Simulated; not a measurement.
An input:

```yaml
crystal:
  lattice:
    - [4.3646624039, 0.0, 0.0]
    - [-2.182331202, 3.7799085207, 0.0]
    - [0.0, 0.0, 2.6755380536]
  atoms:
    - { symbol: Pd, position: [0.0, 0.0, 0.0], spin: 0.5 }
    - { symbol: Pd, position: [0.3333333333, 0.6666666667, 0.5], spin: 0.5 }
    - { symbol: Pd, position: [0.6666666667, 0.3333333333, 0.5], spin: 0.5 }
hamiltonian:
  xc: pbe
  pseudopotentials:
    kind: paw
    paw:
      Pd: "pseudopotentials/Pd.paw"
basis:
  ecutwfc: 420
  fft_grid_basis: typed
kpoints:
  mp_grid: { grid: [8, 8, 12], shift: [0, 0, 0] }
magnetization:
  spin_polarized: true
scf:
  occupations: { method: fermi_dirac, width: 0.05 }
relax:
  max_steps: 60
  f_tol: 0.01
  cell: {}
output:
  write_density: true
  write_potential: true
  elf: true
  volumetric_format: npy
```

and its output:

```
Engine: dft, x86_64-unknown-linux-gnu
Pseudopotentials: kind: paw
Pseudopotential: Pd, paw, valence charge 18, recommended cutoff 420 eV (normal) 
Functional definition: PBE
  parameter kappa = 0.804
  parameter beta = 0.06672455060314922
  exchange = pbe_x(kappa = kappa, mu = beta*pi^2/3)
  correlation = pbe_c(beta = beta)
Crystal: 3 atoms, lattice volume = 44.141 Å³
Basis set: ecut = 420 eV, 903 PW (Γ), exchange–correlation on 60×60×36 points (8 copies of the dense FFT grid, shifted against one another)
Bands: 34, of which v1, the nominal top of the filled ones, is band 27 counted from 1 (26 counted from 0)
Symmetry: 24 space group operations
Space group: P6/mmm (ITA 191), of the structure as read, at distance tolerance 3.5e-5 Å
Magnetic group: BNS 191.233 (UNI 1463), of the structure as read, at distance tolerance 3.5e-5 Å
k-points: 70 of 768
Non-local potential: Pd, projectors of the file, l = 0: 2, l = 1: 2, l = 2: 2, l = 3: 1
PAW form: soft (Blöchl's): semilocal exchange-correlation on the pseudo side does not see the compensation charge
PAW one-centre angular grid: Pd, 590 points (default); XC on 64 Gauss nodes
Initial density: superposition of atomic densities (chi_scale 0.1, normalization cell)
Starting moments: Σ|m| = 1.5 μB on 3 of 3 sites
Initial wavefunctions: pseudopotential atomic-orbital guess
Functional: x = pbe(κ = 0.804, μ = 0.2195149727645171), c = pbe(β = 0.06672455060314922)
SCF iter   1: F=—  HF=-20920.722574 eV  |F-HF|=—  |Δ(HF+E_count)|=         —  Δρ=8.63e-2 (↑8.63e-2 ↓6.66e-2)  dr2=1.00e1  dr2_m=8.88e-2  M=0.925 μB ∫|m|=0.942 μB  β_m=0.30  ethr=3.10e-3  ⟨swp⟩=5.9  Hψ=18311  notcnv=0  defer=8
SCF iter   2: F=—  HF=-20918.989074 eV  |F-HF|=—  |Δ(HF+E_count)|=    1.73e0  Δρ=5.18e-2 (↑5.18e-2 ↓3.93e-2)  dr2=3.47e0  dr2_m=4.71e-2  M=0.888 μB ∫|m|=0.916 μB  β_m=0.30  ethr=3.10e-3  ⟨swp⟩=2.0  Hψ=8393  notcnv=0  defer=165
SCF iter   3: F=—  HF=-20918.133253 eV  |F-HF|=—  |Δ(HF+E_count)|=   8.56e-1  Δρ=2.27e-2 (↑1.70e-2 ↓2.27e-2)  dr2=4.61e-1  dr2_m=5.21e-2  M=0.709 μB ∫|m|=0.751 μB  β_m=0.30  ethr=3.10e-3  ⟨swp⟩=2.1  Hψ=7747  notcnv=0  defer=165
SCF iter   4: F=—  HF=-20918.131130 eV  |F-HF|=—  |Δ(HF+E_count)|=   2.12e-3  Δρ=1.94e-2 (↑1.23e-2 ↓1.94e-2)  dr2=4.20e-1  dr2_m=1.55e-2  M=0.830 μB ∫|m|=0.865 μB  β_m=0.30  ethr=8.55e-4  ⟨swp⟩=2.0  Hψ=6569  notcnv=0  defer=173
SCF iter   5: F=—  HF=-20918.117281 eV  |F-HF|=—  |Δ(HF+E_count)|=   1.38e-2  Δρ=7.06e-3 (↑7.06e-3 ↓6.79e-3)  dr2=1.94e-2  dr2_m=1.63e-2  M=0.710 μB ∫|m|=0.751 μB  β_m=0.30  ethr=7.79e-4  ⟨swp⟩=2.0  Hψ=5319  notcnv=0  defer=174
SCF iter   6: F=—  HF=-20918.118800 eV  |F-HF|=—  |Δ(HF+E_count)|=   1.52e-3  Δρ=4.97e-3 (↑4.92e-3 ↓4.97e-3)  dr2=3.48e-4  dr2_m=9.63e-3  M=0.694 μB ∫|m|=0.735 μB  β_m=0.30  ethr=3.59e-5  ⟨swp⟩=1.0  Hψ=4992  notcnv=0  defer=175
SCF iter   7: F=—  HF=-20918.121201 eV  |F-HF|=—  |Δ(HF+E_count)|=   2.40e-3  Δρ=4.10e-3 (↑3.97e-3 ↓4.10e-3)  dr2=4.74e-4  dr2_m=6.51e-3  M=0.671 μB ∫|m|=0.711 μB  β_m=0.30  ethr=6.44e-7  ⟨swp⟩=2.0  Hψ=8342  notcnv=0  defer=175
...
SCF converged after 6 iterations
Magnetization: -0.0001 μB (27.0000 up, 27.0000 down)
Absolute magnetization: 0.0001 μB (∫|ρ↑−ρ↓|, with the PAW one-centre terms)
Spin contamination: 0.0000 ħ² per cell (⟨S²⟩ above its minimum at these occupations)
Per-site moments (μB) at R_I (Å): [(-4.0569574992069756e-5, 1.102682807060042), (-2.8561793140584243e-5, 1.0731892336340338), (-2.8561793140417503e-5, 1.0731892336340338)]
Free energy (F): -20918.256529 eV
Harris-Foulkes:  -20918.256529 eV  (|F-HF|=1.09e-11)
Internal energy: -20918.203479 eV  (E = F + TS)
E sigma→0 (E₀):  -20918.230004 eV
Entropy (-TS):   -0.053051 eV (-17.684 meV/atom)
Fermi energy:    18.255333 eV
--- Per-component energies (eV) ---
  E_band       = -481.737528
  E_kinetic    = 1539.647566
  E_local      = -5526.457997  (includes V_loc(G=0)·N_el)
  E_nonlocal   = 652.226598
  E_hartree    = 2237.550599
  E_xc         = -505.004533
  E_vxc        = -633.461511  (∫ρ·V_xc dr)
  E_paw        = -11251.063556  (= ΣΔE_a)
  E_vpaw       = -988.794062  (= ΣTr[D̂ρ^β])
  E_aug_tail   = 0.000605  (compensation charges beyond the density's cutoff)
  E_ewald      = -8065.102761
  E_smearing   = -0.053051  (= −TS)
  E_closure    = -0.000000  (closes the sum)
  Σ components = -20918.256529   (vs F -20918.256529, Δ=0.00e0)
--- Forces (eV/Å), atoms counted from 1 ---
  atom   1  Pd     0.00000000     0.00000000     0.00000000
  atom   2  Pd    -0.00000000    -0.00000000     0.00000000
  atom   3  Pd     0.00000000     0.00000000    -0.00000000
  max |Σ_I F_I| component: 9.25e-18 eV/Å
--- Stress (GPa, compression-positive) ---
       -0.026612      -0.000000      -0.000000
       -0.000000      -0.026612      -0.000000
        0.000000      -0.000000      -0.027526
  P = ⅓ Tr σ = -0.0269 GPa (-0.269 kbar)
--- Band table (eV; the first three rows and the last of 140) ---
  k-point 0 ↑: bands = ["-65.7555", "-65.6972", "-65.4684", "-31.5826", "-31.5826", "-31.3534", "-31.3534", "-31.3405", "-31.2858", "-31.1275", "-31.1275", "-31.1129", "11.5701", "13.4710", "14.8516", "15.2598", "15.2717", "15.2717", "15.3266", "15.3266", "16.1101", "16.1101", "16.8011", "16.8011", "16.9442", "16.9442", "18.3896", "18.3896", "25.5304", "25.5304", "25.5419", "25.5419", "26.1149", "26.4002"]
  k-point 1 ↑: bands = ["-65.7536", "-65.6954", "-65.4667", "-31.5805", "-31.5805", "-31.3604", "-31.3498", "-31.3498", "-31.3050", "-31.1332", "-31.1275", "-31.1275", "11.7448", "13.6289", "15.0688", "15.1683", "15.1683", "15.2339", "15.2339", "15.4193", "15.9986", "15.9986", "16.9105", "16.9105", "16.9514", "16.9514", "18.3179", "18.3179", "25.7115", "25.7115", "25.7474", "25.7474", "26.1579", "26.4436"]
  k-point 2 ↑: bands = ["-65.7485", "-65.6906", "-65.4619", "-31.5748", "-31.5748", "-31.4145", "-31.3574", "-31.3397", "-31.3397", "-31.1882", "-31.1278", "-31.1278", "12.2344", "14.0677", "14.8428", "14.8428", "14.9882", "14.9882", "15.6914", "15.9020", "15.9051", "15.9051", "16.7927", "16.7927", "17.2092", "17.2092", "18.1726", "18.1726", "26.1702", "26.1702", "26.3045", "26.3391", "26.3391", "26.5710"]
  k-point 69 ↓: bands = ["-65.7032", "-65.6954", "-65.4424", "-31.6126", "-31.6034", "-31.6005", "-31.4522", "-31.4009", "-31.3797", "-31.2673", "-31.1286", "-31.1253", "13.3925", "14.2661", "14.4228", "14.6364", "14.8456", "14.9402", "15.4277", "15.9630", "16.2762", "16.4410", "16.9748", "18.2464", "18.3510", "18.5473", "18.6431", "21.1578", "22.4149", "23.7716", "25.2478", "25.7180", "26.2833", "32.1835"]
--- Relaxed structure (5 steps of the walk, 5 accepted, 1 SCFs on fresh bases) ---
  F+E_penalty+E_count = -20918.25652926 eV   max|allowed force component| = 1.542e-17 eV/Å   (the final SCF, on the basis selected at the relaxed cell)
  cell:  # Å, volume = 47.0092 Å³
    - [4.506226130400128, 2.980396700471914e-11, 1.5064074787640506e-33]
    - [-2.253113065225875, 3.902506304108857, -9.935224240073609e-34]
    - [8.50525590976869e-34, 7.290219351230307e-35, 2.6731704413576773]
  atoms:
    - { symbol: Pd, position: [6.858065248982035e-35, -1.118108082174355e-34, -8.248040893959307e-36] }
    - { symbol: Pd, position: [0.33333333333333337, 0.6666666666666666, 0.5000000000000001] }
    - { symbol: Pd, position: [0.6666666666666667, 0.3333333333333333, 0.5000000000000001] }
```

Command:

```sh
dft run input.yaml --threads 1 --pin off --max-ram 3584MiB --backend cpu --events-out ev --progress --plain --runs-dir out
```

On 1 thread of Intel(R) Xeon(R) Platinum 8259CL CPU @ 2.50GHz (Skylake/Cascade Lake) (shared host) this took about 170 s of wall time and 170 s of CPU time.
